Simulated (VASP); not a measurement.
System: Ho2O3, 5 atoms in the cell.

Level of theory: r²SCAN, plane waves, PAW potentials of the _GW family (_h or standard files for f elements) (VASP).

Cutoff 1000 eV; orbitals from an earlier step on the same cell; potentials Ho_h O_h_GW; PREC = Accurate; k-mesh 5×5×3 Γ-centred; Fermi–Dirac smearing of 0.05 eV; starting moments Ho1 4, Ho2 -4 μB; no spin–orbit coupling.

```
Ho O
1.0
     3.65000    0.00000    0.00000
    -1.82500    3.16099    0.00000
     0.00000    0.00000    5.80000
Ho O
2 3
Direct
  0.33333 0.66667 0.25000
  0.66667 0.33333 0.75000
  0.00000 0.00000 0.00000
  0.33333 0.66667 0.64500
  0.66667 0.33333 0.35500
```

Forces on the other atoms:

```json
{"atom": "Ho1", "Fx (eV/Å)": "0.000", "Fy (eV/Å)": "0.000", "Fz (eV/Å)": "-0.213"}
{"atom": "O3", "Fx (eV/Å)": "0.000", "Fy (eV/Å)": "0.000", "Fz (eV/Å)": "0.000"}
{"atom": "O5", "Fx (eV/Å)": "0.000", "Fy (eV/Å)": "0.000", "Fz (eV/Å)": "0.000"}
```

Question: What forces (eV/Å) act on O4 and Ho2, and what is the pressure?

Answer: O4: (0.000, 0.000, 0.000); Ho2: (0.000, 0.000, 0.213). The pressure is 0.73 GPa.

VASP prints the stress at a fixed plane-wave basis, so it holds the Pulay stress of this cutoff.

The cell is a model and need not be the structure known for this compound. With an open f shell the self-consistent state may not be the lowest one. Potentials made with PBE were used with another functional.

Timing: the VASP run behind this (5 atoms in its input) took 25 min of wall time on one MPI rank (processor not recorded). Launch command: `vasp_std`. The host was shared, so the time is rough.
